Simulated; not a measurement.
## Is this BeH₂ structure a true minimum?

The cell was found from a structure generator's guess, not taken from experiment.

The calculation used DFT PBE, scalar-relativistic, plane waves, PAW. Settings: cutoff 420 eV, Γ-centred mesh 6×6×6 on the computed 9-atom cell, Gaussian smearing of 0.02 eV; no spin polarisation.

The cell below (9 atoms, space group P6_422 (No. 181)) is relaxed within its symmetry.

```cif
data_structure
_symmetry_space_group_name_H-M 'P 1'
_symmetry_Int_Tables_number 1
_cell_length_a 4.3769
_cell_length_b 4.3769
_cell_length_c 4.7185
_cell_angle_alpha 90.000
_cell_angle_beta 90.000
_cell_angle_gamma 120.000
_cell_volume 78.28
loop_
_atom_site_label
_atom_site_type_symbol
_atom_site_fract_x
_atom_site_fract_y
_atom_site_fract_z
_atom_site_occupancy
Be1 Be 0.00000 0.50000 0.33333 1
Be2 Be 0.50000 0.50000 0.66667 1
Be3 Be 0.50000 0.00000 0.00000 1
H1 H 0.80776 0.61553 0.50000 1
H2 H 0.19224 0.38447 0.50000 1
H3 H 0.80776 0.19224 0.16667 1
H4 H 0.19224 0.80776 0.16667 1
H5 H 0.38447 0.19224 0.83333 1
H6 H 0.61553 0.80776 0.83333 1
```

For the test it was strained at random (σ = 1.5 % a component), the atoms were moved at random (σ = 0.05 Å), and all was relaxed again on a coarse 6×6×4 mesh (in the run’s order of axes) with 0.10 eV smearing, with no symmetry imposed.

Question: Is the structure stable against such a distortion?

Answer: It doesn't return. The energy falls by 13 meV/atom on that mesh, the volume changes by -9.8 %, and the end has space group P3_121 (No. 152) at a loose tolerance. Relaxed again on a 6×6×6 mesh with 0.02 eV smearing, the new structure lies 13 meV/atom below the first (mesh in the axes of the run's cell; the cell below is made exact in the group named). Space group P3_121 (No. 152), trigonal, a = 4.212 Å, c = 4.577 Å. Around Be lie 4 H at 1.43 Å; around H lie 2 Be at 1.43 Å.

```
CELL_PARAMETERS angstrom
4.21230 0.00000 0.00000
-2.10615 3.64796 0.00000
0.00000 0.00000 4.57666
ATOMIC_POSITIONS crystal
Be 0.00000 0.47356 0.16667
Be 0.52644 0.52644 0.50000
Be 0.47356 0.00000 0.83333
H 0.88345 0.61473 0.40075
H 0.26872 0.38527 0.26591
H 0.73128 0.11655 0.06742
H 0.11655 0.73128 0.93258
H 0.38527 0.26872 0.73409
H 0.61473 0.88345 0.59925
```

Wall time of the runs with 9 atoms in the input, where recorded: PBE single point, 1.4 s; PBE cell relaxation (3 runs), 7 to 71 s each. They ran on one thread of Intel Xeon Platinum 8488C (Sapphire Rapids). Launch command: `dft run input.yaml --threads 1 --pin off --max-ram 2560MiB --backend cpu --events-out ev --progress --plain --runs-dir out`. This isn't a like-for-like benchmark. The hosts were shared, so the times are rough. The program was a development build.
